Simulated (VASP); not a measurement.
# ZrO2 in VASP: one cell, several levels of theory

ZrO2 built on the fluorite prototype, under +1.8 % strain along x alone is computed at one geometry. Runs: PBE, r2SCAN.

The runs shown are made with VASP 6.6.1. PAW datasets, plane waves. The values are computed, spin-unpolarised, and not measurements.

## 1. Starting point

The cell comes from an earlier relaxation with r2SCAN in another program, then strained, with the atoms relaxed again.

Space group I4/mmm (No. 139), tetragonal; a = 3.599 Å, c = 5.178 Å in the conventional setting, 11.18 Å³ an atom. Near Zr stand 8 O at 2.22 Å; near O stand 4 Zr at 2.22 Å and 4 O at 2.54 Å.

Coordinates:

```cif
data_structure
_symmetry_space_group_name_H-M 'P 1'
_symmetry_Int_Tables_number 1
_cell_length_a 3.5988
_cell_length_b 3.6304
_cell_length_c 3.6304
_cell_angle_alpha 59.424
_cell_angle_beta 60.288
_cell_angle_gamma 60.288
_cell_volume 33.53
loop_
_atom_site_label
_atom_site_type_symbol
_atom_site_fract_x
_atom_site_fract_y
_atom_site_fract_z
_atom_site_occupancy
Zr1 Zr 0.00000 0.00000 0.00000 1
O1 O 0.25000 0.25000 0.25000 1
O2 O 0.75000 0.75000 0.75000 1
```

## 2. Single point with PBE

Input file INCAR:

```
ENCUT = 520.000000
SIGMA = 0.020000
EDIFF = 1.00e-07
GGA = PE
PREC = Accurate
IBRION = -1
ISIF = 2
ISMEAR = -1
NBANDS = 19
NELM = 120
NSW = 0
LASPH = .TRUE.
LCHARG = .FALSE.
LWAVE = .FALSE.
LREAL = .FALSE.
```

Input file KPOINTS:

```
KPOINTS created by Atomic Simulation Environment
0
Gamma
8 8 8
0 0 0
```

Input file KPOINTS_OPT:

```
special points
6
Reciprocal
0.0000000000 0.0000000000 0.0000000000 1
0.5000000000 0.0000000000 0.5000000000 1
0.6250000000 0.2500000000 0.6250000000 1
0.3750000000 0.3750000000 0.7500000000 1
0.5000000000 0.5000000000 0.5000000000 1
0.5000000000 0.2500000000 0.7500000000 1
```

Input file POSCAR:

```
Zr O
 1.0000000000000000
     0.0000000000000000    2.5447135875000000    2.5447135875000000
     2.5892460753000002    0.0000000000000000    2.5447135875000000
     2.5892460753000002    2.5447135875000000    0.0000000000000000
 Zr  O
   1   2
Cartesian
  0.0000000000000000  0.0000000000000000  0.0000000000000000
  1.2946230376500001  1.2723567937499998  1.2723567937500000
  3.8838691129500003  3.8170703812499998  3.8170703812499998
```

Potentials: the recommended PBE PAW datasets, 24 valence electrons in the neutral cell.

Launch:

```bash
$ mpirun -np 1 vasp_std
```

Printed to the terminal (iteration lines stand in OSZICAR):

```text
POSCAR found type information on POSCAR ZrO
 POSCAR found :  2 types and       3 ions
 LDA part: xc-table for (Slater+PW92), standard interpolation
 POSCAR, INCAR and KPOINTS ok, starting setup
 FFT: planning ... GRIDC
 FFT: planning ... GRID_SOFT
 FFT: planning ... GRID
 WAVECAR not read
 entering main loop
 Start KPOINTS_OPT (optional k-point list driver)
k-point batch [1-6\6]
```

OSZICAR:

```text
N       E                     dE             d eps       ncg     rms          rms(c)
DAV:   1     0.180088284120E+03    0.18009E+03   -0.14214E+04  2242   0.129E+03
DAV:   2    -0.257711896975E+02   -0.20586E+03   -0.19940E+03  2748   0.345E+02
DAV:   3    -0.347114297031E+02   -0.89402E+01   -0.88888E+01  3129   0.679E+01
DAV:   4    -0.349452889567E+02   -0.23386E+00   -0.23338E+00  3047   0.857E+00
DAV:   5    -0.349488546683E+02   -0.35657E-02   -0.35655E-02  2831   0.996E-01    0.234E+01
DAV:   6    -0.286672459964E+02    0.62816E+01   -0.23558E+01  2388   0.394E+01    0.807E+00
DAV:   7    -0.285932031964E+02    0.74043E-01   -0.10101E+00  2694   0.778E+00    0.651E+00
DAV:   8    -0.285779300847E+02    0.15273E-01   -0.37860E-01  2469   0.571E+00    0.286E+00
DAV:   9    -0.285580974053E+02    0.19833E-01   -0.54796E-02  2468   0.213E+00    0.337E-01
DAV:  10    -0.285594575872E+02   -0.13602E-02   -0.66222E-03  2631   0.751E-01    0.344E-01
DAV:  11    -0.285592319874E+02    0.22560E-03   -0.83712E-04  2497   0.290E-01    0.478E-02
DAV:  12    -0.285592699819E+02   -0.37994E-04   -0.98074E-05  2571   0.768E-02    0.509E-02
DAV:  13    -0.285592612324E+02    0.87495E-05   -0.31137E-05  2918   0.432E-02    0.702E-03
DAV:  14    -0.285592625609E+02   -0.13286E-05   -0.45078E-06  2571   0.209E-02    0.130E-02
DAV:  15    -0.285592620511E+02    0.50986E-06   -0.13856E-06  2473   0.107E-02    0.763E-04
DAV:  16    -0.285592620013E+02    0.49740E-07   -0.26215E-08  1725   0.134E-03
   1 F= -.28559262E+02 E0= -.28559262E+02  d E =-.386585E-11
       N       E                     dE             ncg
DAV:   1     0.232041928217E+04   -0.45315E+04      228
DAV:   2     0.111451911984E+04   -0.12059E+04      274
DAV:   3     0.105691601622E+04   -0.57603E+02      327
DAV:   4     0.105611285862E+04   -0.80316E+00      278
DAV:   5     0.105609025257E+04   -0.22606E-01      314
DAV:   6     0.105608989011E+04   -0.36246E-03      278
DAV:   7     0.105608987752E+04   -0.12588E-04      317
DAV:   8     0.105608987704E+04   -0.47842E-06      182
DAV:   9     0.105608987702E+04   -0.21684E-07      173
```

The lines after F= are the extra pass for the points of KPOINTS_OPT, at fixed density; their E is not a total energy.

Parts of OUTCAR:

```text
k-points           NKPTS =     59   k-points in BZ     NKDIM =     59   number of bands    NBANDS=     19

   NELECT =      24.0000    total number of electrons

   dimension x,y,z NGX =    28 NGY =   28 NGZ =   28
   dimension x,y,z NGXF=    56 NGYF=   56 NGZF=   56

  energy-cutoff  :      520.00
  volume of cell :       33.53
      direct lattice vectors                 reciprocal lattice vectors
     0.000000000  2.544713587  2.544713587    -0.193106405  0.196485767  0.196485767
     2.589246075  0.000000000  2.544713587     0.193106405 -0.196485767  0.196485767
     2.589246075  2.544713587  0.000000000     0.193106405  0.196485767 -0.196485767

 k-points in reciprocal lattice and weights: KPOINTS created by Atomic Simulation Env
   0.00000000  0.00000000  0.00000000       0.002
   0.12500000  0.00000000  0.00000000       0.016
   0.25000000  0.00000000  0.00000000       0.016
   0.37500000  0.00000000  0.00000000       0.016
   0.50000000  0.00000000  0.00000000       0.008
   0.12500000  0.12500000  0.00000000       0.008
   0.25000000  0.12500000  0.00000000       0.031
   0.37500000  0.12500000  0.00000000       0.031
[... 51 more k-points ...]

 E-fermi :   7.5098

 k-point     1 :       0.0000    0.0000    0.0000
  band No.  band energies     occupation
      1     -41.1369      2.00000
      2     -18.9574      2.00000
      3     -18.9574      2.00000
      4     -18.9489      2.00000
      5     -11.0825      2.00000
      6      -8.5840      2.00000
      7       1.8957      2.00000
      8       1.8957      2.00000
      9       1.9130      2.00000
     10       6.3652      2.00000
     11       6.5824      2.00000
     12       6.5824      2.00000
     13      10.2533      0.00000
     14      10.4143      0.00000
     15      13.4931      0.00000
     16      16.1853      0.00000
     17      16.1931      0.00000
     18      16.1931      0.00000
     19      21.1904      0.00000

 k-point     2 :       0.1250    0.0000    0.0000
  band No.  band energies     occupation
      1     -41.1307      2.00000
      2     -19.0570      2.00000
      3     -18.9664      2.00000
      4     -18.9617      2.00000
      5     -10.8762      2.00000
      6      -8.7340      2.00000
      7       2.0459      2.00000
      8       2.0510      2.00000
      9       2.3073      2.00000
     10       6.0626      2.00000
     11       6.2509      2.00000
     12       6.3037      2.00000
     13      10.5424      0.00000
     14      10.6777      0.00000
     15      13.9610      0.00000
     16      15.6930      0.00000
     17      15.9697      0.00000
     18      15.9739      0.00000
     19      20.9248      0.00000

 k-point     3 :       0.2500    0.0000    0.0000
  band No.  band energies     occupation
      1     -41.1156      2.00000
      2     -19.2883      2.00000
      3     -18.9879      2.00000
      4     -18.9863      2.00000
      5     -10.4267      2.00000
      6      -9.0090      2.00000
      7       2.4012      2.00000
      8       2.4193      2.00000
      9       3.2661      2.00000
     10       5.3976      2.00000
     11       5.7221      2.00000
     12       5.8033      2.00000
     13      10.9775      0.00000
     14      11.0383      0.00000
     15      13.7332      0.00000
     16      15.5563      0.00000
     17      15.5649      0.00000
     18      15.9598      0.00000
     19      20.2179      0.00000

 k-point     4 :       0.3750    0.0000    0.0000
  band No.  band energies     occupation
      1     -41.1005      2.00000
      2     -19.5019      2.00000
      3     -19.0107      2.00000
      4     -19.0093      2.00000
      5     -10.1544      2.00000
      6      -9.0557      2.00000
      7       2.7347      2.00000
      8       2.7951      2.00000
      9       4.1824      2.00000
     10       4.8055      2.00000
     11       5.4472      2.00000
     12       5.4871      2.00000
     13      11.0356      0.00000
     14      11.0649      0.00000
     15      13.0597      0.00000
     16      15.3413      0.00000
     17      15.3439      0.00000
     18      16.3266      0.00000
     19      20.2599      0.00000

 k-point     5 :       0.5000    0.0000    0.0000
  band No.  band energies     occupation
      1     -41.0942      2.00000
      2     -19.5859      2.00000
      3     -19.0207      2.00000
      4     -19.0181      2.00000
      5     -10.1339      2.00000
      6      -8.9678      2.00000
      7       2.8574      2.00000
      8       2.9427      2.00000
      9       4.5368      2.00000
     10       4.5770      2.00000
     11       5.4016      2.00000
     12       5.4139      2.00000
     13      10.9261      0.00000
     14      10.9935      0.00000
     15      12.9577      0.00000
     16      15.3118      0.00000
     17      15.3185      0.00000
     18      16.0142      0.00000
     19      20.7789      0.00000

 k-point     6 :       0.1250    0.1250    0.0000
  band No.  band energies     occupation
      1     -41.1284      2.00000
      2     -19.0707      2.00000
      3     -18.9830      2.00000
      4     -18.9721      2.00000
      5     -10.8000      2.00000
      6      -8.7937      2.00000
      7       2.0624      2.00000
      8       2.0984      2.00000
      9       2.5063      2.00000
     10       5.3923      2.00000
     11       6.4017      2.00000
     12       6.6178      2.00000
     13      10.4578      0.00000
     14      10.8322      0.00000
     15      14.1810      0.00000
     16      15.6723      0.00000
     17      15.6773      0.00000
     18      15.9072      0.00000
     19      21.0491      0.00000

 k-point     7 :       0.2500    0.1250    0.0000
  band No.  band energies     occupation
      1     -41.1162      2.00000
      2     -19.2414      2.00000
      3     -19.0094      2.00000
      4     -18.9999      2.00000
      5     -10.4066      2.00000
      6      -9.0467      2.00000
      7       2.3489      2.00000
      8       2.3950      2.00000
      9       3.3550      2.00000
     10       4.5061      2.00000
     11       6.1669      2.00000
     12       6.3754      2.00000
     13      10.7765      0.00000
     14      11.1550      0.00000
     15      14.1855      0.00000
     16      15.2420      0.00000
     17      15.4214      0.00000
     18      15.8690      0.00000
     19      20.7406      0.00000

 k-point     8 :       0.3750    0.1250    0.0000
  band No.  band energies     occupation
      1     -41.1011      2.00000
      2     -19.4395      2.00000
      3     -19.0478      2.00000
      4     -19.0277      2.00000
      5     -10.0422      2.00000
      6      -9.1844      2.00000
      7       2.7034      2.00000
      8       2.7268      2.00000
      9       4.0113      2.00000
     10       4.3893      2.00000
     11       5.7397      2.00000
     12       5.9306      2.00000
     13      10.9948      0.00000
     14      11.2576      0.00000
     15      13.3291      0.00000
     16      15.0491      0.00000
     17      15.0643      0.00000
     18      16.7166      0.00000
     19      20.4592      0.00000

 k-point     9 :       0.5000    0.1250    0.0000
  band No.  band energies     occupation
      1     -41.0920      2.00000
      2     -19.5490      2.00000
      3     -19.0858      2.00000
      4     -19.0345      2.00000
      5      -9.9903      2.00000
      6      -9.0681      2.00000
      7       2.7355      2.00000
      8       3.0169      2.00000
      9       3.9638      2.00000
     10       5.0073      2.00000
     11       5.4205      2.00000
     12       5.6950      2.00000
     13      11.0249      0.00000
     14      11.1198      0.00000
     15      12.9852      0.00000
     16      14.8410      0.00000
     17      15.1044      0.00000
     18      16.7327      0.00000
     19      20.9027      0.00000

 k-point    10 :      -0.3750    0.1250    0.0000
  band No.  band energies     occupation
      1     -41.0942      2.00000
      2     -19.5184      2.00000
      3     -19.0962      2.00000
      4     -19.0203      2.00000
      5      -9.9939      2.00000
      6      -9.0989      2.00000
      7       2.6115      2.00000
      8       3.1048      2.00000
      9       4.1497      2.00000
     10       4.8446      2.00000
     11       4.9888      2.00000
     12       6.0387      2.00000
     13      10.8518      0.00000
     14      11.3098      0.00000
     15      13.0621      0.00000
     16      14.7277      0.00000
     17      15.2222      0.00000
     18      16.8452      0.00000
     19      20.7430      0.00000

[... the tables of k-points 11 to 59 left out ...]

  Total       -1.0555511      0.4943723      0.4943723     -0.0000000      0.0000000      0.0000000
  in kB      -50.4322915     23.6202014     23.6202014     -0.0000000      0.0000000      0.0000000
  external PRESSURE =      -1.0639629 kB  Pullay stress =       0.0000000 kB

 POSITION                                       TOTAL-FORCE (eV/Angst)
 -----------------------------------------------------------------------------------
      0.00000      0.00000      0.00000         0.000000     -0.000000      0.000000
      1.29462      1.27236      1.27236         0.000000     -0.000000     -0.000000
      3.88387      3.81707      3.81707        -0.000000      0.000000      0.000000
 -----------------------------------------------------------------------------------
    total drift:                                0.000000      0.000000      0.000000

  FREE ENERGIE OF THE ION-ELECTRON SYSTEM (eV)
  ---------------------------------------------------
  free  energy   TOTEN  =       -28.5592620013 eV

  energy  without entropy=      -28.5592620013  energy(sigma->0) =      -28.55926200
```

Wall time 64 s (1 MPI rank of Intel Xeon Platinum 8488C, shared host); peak memory 0.19 GiB.

The levels at the points of KPOINTS_OPT are read from vasprun.xml.

Band energies at the special points (eV, zero at the top of v, the last band that the electrons fill by count):

| point | v−1 | v | c | c+1 |
| --- | --- | --- | --- | --- |
| Γ | -0.51 | -0.51 | 3.16 | 3.32 |
| X | -1.42 | 0.00 | 3.66 | 4.60 |
| U | -1.26 | -0.33 | 3.87 | 4.61 |
| K | -1.26 | -0.33 | 3.87 | 4.61 |
| L | -1.70 | -1.68 | 3.83 | 3.90 |
| W | -1.30 | -0.18 | 4.21 | 4.53 |

Gap with PBE: 3.16 eV, valence top at (0.50, 0.50, 0.00), conduction bottom at Γ. Least direct gap: 3.66 eV. Pressure: -0.11 GPa; the forces vanish within 0.01 eV/Å.

(Continued in part 2 of 2.)
